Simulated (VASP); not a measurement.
# AlN: G0W0, by functional

AlN, F-43m (no. 216), 2 atoms in the cell.

| Functional | Quasiparticle gap on the mesh (eV) | Gap of the starting point on the mesh (eV) | Quasiparticle gap at the zone centre (eV) | Starting gap at the zone centre (eV) | Correction of the gap between the band edges on the mesh (eV) |
|---|---|---|---|---|---|
| LDA | 4.73 | 3.20 | 5.82 | 4.22 | 1.54 |
| PBE | 4.68 | 3.29 | 5.81 | 4.18 | 1.39 |
| PBEsol | 4.72 | 3.16 | 5.81 | 4.11 | 1.56 |
| r2SCAN | 4.99 | 3.92 | 6.18 | 4.86 | 1.07 |
| HSE06 | 5.32 | 4.57 | 6.49 | 5.60 | 0.75 |
| PBE0 | 5.61 | 5.34 | 6.78 | 6.37 | 0.27 |
| HF | 7.58 | 12.25 | 8.95 | 13.72 | -4.67 |
| HSE03 | 5.23 | 4.32 | 6.39 | 5.34 | 0.91 |

Limits: the gaps are those between levels on the mesh, so a band edge that lies off it isn't seen.

## Input of the first row

INCAR.step1:
```
SYSTEM = AlN
PREC     = Accurate       ! precision mode
ENCUT    = 500            ! plane-wave cutoff, eV
ISMEAR   = 0              ! smearing method
SIGMA    = 0.05           ! smearing width, eV
LASPH    = .True.         ! aspherical terms in the spheres
LREAL    = .False.        ! projectors in reciprocal space
GGA      = CA             ! functional
ALGO     = Normal         ! electronic algorithm
EDIFF    = 1E-8           ! SCF threshold, eV
NELM     = 150            ! most SCF steps
LWAVE    = .True.         ! write WAVECAR
LCHARG   = .False.        ! write CHGCAR
KPAR     = 4             
```

INCAR.step2, as INCAR.step1 but for:
```
- ALGO = Normal
- NELM = 150
+ ALGO = Exact
+ NELM = 1
+ ISTART = 1
+ NBANDS = 136
+ LOPTICS = .True.
```

INCAR.step3, as INCAR.step2 but for:
```
- ALGO = Exact
- NELM = 1
- EDIFF = 1E-8
- LWAVE = .True.
- LOPTICS = .True.
+ ALGO = EVGW0
+ NBANDSGW = 8
+ ENCUTGW = 200
+ NOMEGA = 96
+ PRECFOCK = Fast
+ LWAVE = .False.
+ NELMGW = 1
+ OMEGAMAX = 20
```

KPOINTS:
```
k-points
0
Gamma
  4 4 4
```

POSCAR:
```
AlN
1.0
    0.0000000000      2.1839935596      2.1839935596
    2.1839935596      0.0000000000      2.1839935596
    2.1839935596      2.1839935596      0.0000000000
Al N
1 1
Direct
    0.0000000000      0.0000000000      0.0000000000
    0.2500000000      0.2500000000      0.2500000000
```

Commands (each step's output is kept before the next begins):
```
cat potpaw_LDA.64/Al_GW/POTCAR potpaw_LDA.64/N_GW/POTCAR > POTCAR
cp INCAR.step1 INCAR
mpirun -np 4 vasp_std > vasp.out
cp INCAR.step2 INCAR
mpirun -np 4 vasp_std > vasp.out
cp INCAR.step3 INCAR
mpirun -np 4 vasp_std > vasp.out
```

Changes of row 4 against the first:
```
(all steps)
- GGA = CA
+ METAGGA = R2SCAN
+ LMIXTAU = True
- cat potpaw_LDA.64/Al_GW/POTCAR potpaw_LDA.64/N_GW/POTCAR > POTCAR
+ cat potpaw_PBE.64/Al_GW/POTCAR potpaw_PBE.64/N_GW/POTCAR > POTCAR
```

VASP 6.6.1 took 12 s on 4 cores (Intel Xeon 6975P-C (Granite Rapids)), a shared host.
